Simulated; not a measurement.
Method: DFT PBE, scalar-relativistic, plane waves, PAW. Several structures of ZrGe2Pd3 were relaxed, and the powder pattern of one of them was computed from 10° to 70° in 2θ (λ = 1.5406 Å; lines under 1 % are left out).

Cu Kα1 powder pattern (kinematic, no thermal factors).
```tsv
2θ (°)	relative intensity
14.68	8
27.89	5
29.61	4
38.20	100
41.46	88
44.21	3
45.07	2
51.48	3
51.77	5
57.63	29
61.46	5
62.89	4
66.78	4
68.15	1
```

**Question.** Which structure gives it?
A.

```cif
data_structure
_symmetry_space_group_name_H-M 'P4mm'
_symmetry_Int_Tables_number 99
_cell_length_a 3.1272
_cell_length_b 3.1272
_cell_length_c 10.0829
_cell_angle_alpha 90.000
_cell_angle_beta 90.000
_cell_angle_gamma 90.000
_cell_volume 98.60
loop_
_atom_site_label
_atom_site_type_symbol
_atom_site_symmetry_multiplicity
_atom_site_Wyckoff_symbol
_atom_site_fract_x
_atom_site_fract_y
_atom_site_fract_z
_atom_site_occupancy
Zr1 Zr 1 b 0.50000 0.50000 0.16042 1
Ge1 Ge 1 a 0.00000 0.00000 0.97284 1
Ge2 Ge 1 b 0.50000 0.50000 0.51372 1
Pd1 Pd 1 a 0.00000 0.00000 0.65073 1
Pd2 Pd 1 a 0.00000 0.00000 0.35833 1
Pd3 Pd 1 b 0.50000 0.50000 0.84395 1
```

B.

```cif
data_structure
_symmetry_space_group_name_H-M 'P-3m1'
_symmetry_Int_Tables_number 164
_cell_length_a 4.3524
_cell_length_b 4.3524
_cell_length_c 6.0298
_cell_angle_alpha 90.000
_cell_angle_beta 90.000
_cell_angle_gamma 120.000
_cell_volume 98.92
loop_
_atom_site_label
_atom_site_type_symbol
_atom_site_symmetry_multiplicity
_atom_site_Wyckoff_symbol
_atom_site_fract_x
_atom_site_fract_y
_atom_site_fract_z
_atom_site_occupancy
Zr1 Zr 1 a 0.00000 0.00000 0.00000 1
Ge1 Ge 2 d 0.33333 0.66667 0.74753 1
Pd1 Pd 2 d 0.33333 0.66667 0.29530 1
Pd2 Pd 1 b 0.00000 0.00000 0.50000 1
```

C.

```cif
data_structure
_symmetry_space_group_name_H-M 'P4/mmm'
_symmetry_Int_Tables_number 123
_cell_length_a 3.1715
_cell_length_b 3.1715
_cell_length_c 9.9771
_cell_angle_alpha 90.000
_cell_angle_beta 90.000
_cell_angle_gamma 90.000
_cell_volume 100.35
loop_
_atom_site_label
_atom_site_type_symbol
_atom_site_symmetry_multiplicity
_atom_site_Wyckoff_symbol
_atom_site_fract_x
_atom_site_fract_y
_atom_site_fract_z
_atom_site_occupancy
Zr1 Zr 1 a 0.00000 0.00000 0.00000 1
Ge1 Ge 2 g 0.00000 0.00000 0.33813 1
Pd1 Pd 1 d 0.50000 0.50000 0.50000 1
Pd2 Pd 2 h 0.50000 0.50000 0.80706 1
```

**Answer.** B. Its strongest line, at 2θ = 38.20°, has d = λ/(2 sin θ) = 2.354 Å and is the (1 0 2) reflection of the conventional P-3m1 cell with a = 4.352 Å, c = 6.030 Å. The others have their strongest lines at 39.3° (A); 39.2° (C).

The cells needn't be stable.
